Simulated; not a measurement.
Computed with an electronic-structure code, DFT PBE, scalar-relativistic, plane waves, PAW. All cells share a 420 eV cutoff and Γ-centred k meshes spaced at most about 0.3 Å⁻¹ (about 0.25 or finer for metals, 2π included). No spin polarisation.

These are static total energies at zero pressure.

**Question.** Order these relaxed structures of Be₃B by energy, lowest first, with the energy over the lowest of them.
1.

```cif
data_structure
_symmetry_space_group_name_H-M 'P-6m2'
_symmetry_Int_Tables_number 187
_cell_length_a 2.2888
_cell_length_b 2.2888
_cell_length_c 6.6806
_cell_angle_alpha 90.000
_cell_angle_beta 90.000
_cell_angle_gamma 120.000
_cell_volume 30.31
loop_
_atom_site_label
_atom_site_type_symbol
_atom_site_symmetry_multiplicity
_atom_site_Wyckoff_symbol
_atom_site_fract_x
_atom_site_fract_y
_atom_site_fract_z
_atom_site_occupancy
Be1 Be 1 f 0.66667 0.33333 0.50000 1
Be2 Be 2 h 0.33333 0.66667 0.22428 1
B1 B 1 e 0.66667 0.33333 0.00000 1
```

2.

```cif
data_structure
_symmetry_space_group_name_H-M 'Pm-3m'
_symmetry_Int_Tables_number 221
_cell_length_a 3.5597
_cell_length_b 3.5597
_cell_length_c 3.5597
_cell_angle_alpha 90.000
_cell_angle_beta 90.000
_cell_angle_gamma 90.000
_cell_volume 45.11
loop_
_atom_site_label
_atom_site_type_symbol
_atom_site_symmetry_multiplicity
_atom_site_Wyckoff_symbol
_atom_site_fract_x
_atom_site_fract_y
_atom_site_fract_z
_atom_site_occupancy
Be1 Be 3 d 0.00000 0.50000 0.00000 1
B1 B 1 a 0.00000 0.00000 0.00000 1
```

**Answer.** 2 (0 meV/atom), 1 (96 meV/atom). Forms: cell 2 anti-ReO3 type, Pm-3m; cell 1 P-6m2. Counting Be atoms around B (those within 1.25 times the shortest such distance or 1.15 times the sum of covalent radii): cell 2 has B 6; cell 1 has B 6. Both come from invented guesses. The lowest form computed isn't among them: it has the Cu3Au (L1_2) type, space group Pm-3m (No. 221), 7.2 Å³/atom and lies 36 meV/atom below the best shown. Even the lowest of the cells shown lies +0.27 eV/atom against the elements.

Cells relaxed within their symmetry can be saddle points. Some candidate types were left out of the draw beforehand, so a known form may be missing.
